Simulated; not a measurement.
Input

```yaml
crystal:
  lattice:
    - [-1.6744143486, 1.6744143486, 1.6744143486]
    - [1.6744143486, -1.6744143486, 1.6744143486]
    - [1.6744143486, 1.6744143486, -1.6744143486]
  atoms:
    - { symbol: Zn, position: [0.0, 0.0, 0.0] }
hamiltonian:
  xc: blyp
  pseudopotentials:
    kind: paw
    paw:
      Zn: "pseudopotentials/Zn.paw"
basis:
  ecutwfc: 420
  fft_grid_basis: typed
kpoints:
  mp_grid: { grid: [15, 15, 15], shift: [0, 0, 0] }
magnetization:
  spin_polarized: false
scf:
  occupations: { method: fermi_dirac, width: 0.1 }
  lower_state_search: "off"
output:
  stress: true
  write_density: true
  write_potential: true
  elf: true
  volumetric_format: npy
```

and its output:

```
Engine: dft, x86_64-unknown-linux-gnu
Pseudopotentials: kind: paw
Pseudopotential: Zn, paw, valence charge 12, recommended cutoff 420 eV (normal) 
Functional definition: BLYP
  parameter beta = 0.0042
  parameter a = 0.04918
  parameter b = 0.132
  parameter c = 0.2533
  parameter d = 0.349
  exchange = b88_x(beta = beta)
  correlation = lyp_c(a = a, b = b, c = c, d = d)
Crystal: 1 atoms, lattice volume = 18.778 Å³
Basis set: ecut = 420 eV, 369 PW (Γ), exchange–correlation on 40×40×40 points (8 copies of the dense FFT grid, shifted against one another)
Bands: 10, of which v1, the nominal top of the filled ones, is band 6 counted from 1 (5 counted from 0)
Symmetry: 48 space group operations
Space group: Im-3m (ITA 229), of the structure as read, at distance tolerance 2.7e-5 Å
k-points: 120 of 3375
Non-local potential: Zn, projectors of the file, l = 0: 2, l = 1: 2, l = 2: 3, l = 3: 1
PAW form: soft (Blöchl's): semilocal exchange-correlation on the pseudo side does not see the compensation charge
PAW frozen core: Zn, regenerated for the run's functional, and the local potential with it (the file was generated under x = pbe(κ = 0.804, μ = 0.2195149727645171), c = pbe(β = 0.06672455060314922))
PAW one-centre angular grid: Zn, 590 points (default); XC on 64 Gauss nodes
Initial density: superposition of atomic densities (neutral atoms: chi_scale 0, normalization atom), corrected by the library's trained network
Initial wavefunctions: pseudopotential atomic-orbital guess
Functional: x = b88, c = lyp
SCF iter   1: F=—  HF=-3328.346278 eV  |F-HF|=—  |Δ(HF+E_count)|=         —  Δρ=6.99e-3  dr2=1.04e-2  ethr=1.77e-3  ⟨swp⟩=5.1  Hψ=7659  notcnv=0
SCF iter   2: F=—  HF=-3328.346376 eV  |F-HF|=—  |Δ(HF+E_count)|=   9.83e-5  Δρ=6.27e-3  dr2=2.74e-3  ethr=8.65e-5  ⟨swp⟩=2.0  Hψ=2768  notcnv=0  defer=1
SCF iter   3: F=—  HF=-3328.346176 eV  |F-HF|=—  |Δ(HF+E_count)|=   2.01e-4  Δρ=1.87e-3  dr2=8.01e-4  ethr=2.28e-5  ⟨swp⟩=2.0  Hψ=2164  notcnv=0  defer=1
SCF iter   4: F=—  HF=-3328.346084 eV  |F-HF|=—  |Δ(HF+E_count)|=   9.20e-5  Δρ=3.22e-4  dr2=1.12e-5  ethr=6.68e-6  ⟨swp⟩=2.2  Hψ=1858  notcnv=0  defer=1
SCF iter   5: F=—  HF=-3328.346100 eV  |F-HF|=—  |Δ(HF+E_count)|=   1.66e-5  Δρ=2.54e-4  dr2=7.54e-6  ethr=9.31e-8  ⟨swp⟩=2.0  Hψ=1918  notcnv=0  defer=1
SCF iter   6: F=—  HF=-3328.346098 eV  |F-HF|=—  |Δ(HF+E_count)|=   2.61e-6  Δρ=3.84e-5  dr2=1.68e-7  ethr=6.29e-8  ⟨swp⟩=2.1  Hψ=1762  notcnv=0  defer=1
SCF iter   7: F=-3328.346098 eV  HF=-3328.346098 eV  |F-HF|=1.68e-11  |Δ(HF+E_count)|=   5.49e-8  Δρ=1.24e-6  dr2=1.26e-10  ethr=8.33e-10  ⟨swp⟩=8.1  Hψ=7118  notcnv=0
SCF 1 converged in 7 iterations: F = -3328.346098 eV  dr2 = 1.26e-10
SCF converged after 7 iterations
Free energy (F): -3328.346098 eV
Harris-Foulkes:  -3328.346098 eV  (|F-HF|=1.68e-11)
Internal energy: -3328.334496 eV  (E = F + TS)
E sigma→0 (E₀):  -3328.340297 eV
Entropy (-TS):   -0.011602 eV (-11.602 meV/atom)
Fermi energy:    8.540412 eV
--- Per-component energies (eV) ---
  E_band       = 24.274664
  E_kinetic    = 130.308150
  E_local      = -1664.752064  (includes V_loc(G=0)·N_el)
  E_nonlocal   = 608.820599
  E_hartree    = 696.132339
  E_xc         = -135.435402
  E_vxc        = -49.905872  (∫ρ·V_xc dr)
  E_paw        = -1836.660341  (= ΣΔE_a)
  E_vpaw       = -392.461026  (= ΣTr[D̂ρ^β])
  E_aug_tail   = -0.000355  (compensation charges beyond the density's cutoff)
  E_ewald      = -1126.681801
  E_core_change = -0.065622  (= ΣΔE_core)
  E_smearing   = -0.011602  (= −TS)
  E_closure    = -0.000000  (closes the sum)
  Σ components = -3328.346098   (vs F -3328.346098, Δ=0.00e0)
--- Stress (GPa, compression-positive) ---
       -1.870738      -0.000000       0.000000
        0.000000      -1.870738       0.000000
        0.000000       0.000000      -1.870738
  P = ⅓ Tr σ = -1.8707 GPa (-18.707 kbar)
--- Band table (eV; the first three rows and the last of 120) ---
  k-point 0: bands = ["-0.1759", "1.2542", "1.2542", "1.2542", "1.6033", "1.6033", "24.2884", "24.2884", "24.2884", "27.9200"]
  k-point 1: bands = ["-0.0542", "1.2457", "1.2576", "1.2774", "1.5952", "1.6036", "23.0448", "23.6192", "24.0071", "26.4191"]
  k-point 2: bands = ["0.2979", "1.2217", "1.2768", "1.3439", "1.5771", "1.6049", "20.4448", "22.3669", "23.2541", "25.4325"]
  k-point 119: bands = ["0.9372", "0.9407", "1.7688", "1.7688", "1.7746", "11.6097", "12.5737", "12.5737", "14.1369", "16.9585"]
```

Cost: the BLYP equation of state behind this took 1.8 s (wall time) on 2 threads of Intel Xeon Platinum 8375C (Ice Lake). The host was shared, so the time is rough. The program was a development build.
